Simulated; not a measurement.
## Relaxing Ca3Pd2

Computed with DFT PBE, scalar-relativistic, plane waves, PAW. Cutoff 420 eV, Γ-centred k mesh, Gaussian smearing, no spin polarisation in the final step.

Ca3Pd2 was placed on the anti-tetradymite structure type (R-3m, No. 166), with Pd in place of Bi, Ca in place of Te, at a guessed volume.

```yaml
crystal:
  lattice:
    - [2.01371, 1.16261, 9.33455]
    - [-2.01371, 1.16261, 9.33455]
    - [0.00000, -2.32523, 9.33455]
  atoms:
    - { symbol: Ca, position: [0.00000, 0.00000, 0.00000] }
    - { symbol: Ca, position: [0.20950, 0.20950, 0.20950] }
    - { symbol: Ca, position: [0.79050, 0.79050, 0.79050] }
    - { symbol: Pd, position: [0.40000, 0.40000, 0.40000] }
    - { symbol: Pd, position: [0.60000, 0.60000, 0.60000] }
```

Cell and atoms relax at zero pressure; the relaxation can't lower the symmetry of the start. After a coarse first stage the cell is made exact in the group found at 0.06 Å.

Energies over the elements count from the elements' standard structures at the same level, with no empirical corrections.

Q: Describe the relaxed structure.

A: It keeps R-3m (No. 166). The result has the tetradymite structure. Conventional cell: a = 4.134 Å, c = 30.442 Å. Ca on Wyckoff site a (1 atom of the primitive cell) has 6 Pd at 2.96 Å; Ca on Wyckoff site c (2 atoms of the primitive cell) is coordinated by 3 Pd at 2.86 Å; around Pd lie 6 Ca at 2.86–2.96 Å.

```xyz
5
Lattice="2.0671 1.1934 10.1472 -2.0671 1.1934 10.1472 0.0000 -2.3869 10.1472" Properties=species:S:1:pos:R:3 pbc="T T T"
Ca    0.0000    0.0000    0.0000
Ca    0.0000    0.0000    6.8241
Ca    0.0000    0.0000   23.6176
Pd    0.0000    0.0000   11.8994
Pd    0.0000    0.0000   18.5423
```

Q: What are its volume, energy, density and gap?

A: The volume per atom is 30.04 Å³. The density is 3.68 g/cm³ and the energy over the elements is -0.43 eV/atom. The gap on the 12×12×12 mesh is 0 eV (a metal).

The final run used a 12×12×12 mesh on its 5-atom cell and 0.10 eV smearing. For metals, differences of a few meV/atom aren't resolved. A structure relaxed within its symmetry needn't be a true minimum.

Cost: 3 runs of about 6 core-minutes in all, on Arm Neoverse V1 (shared hosts).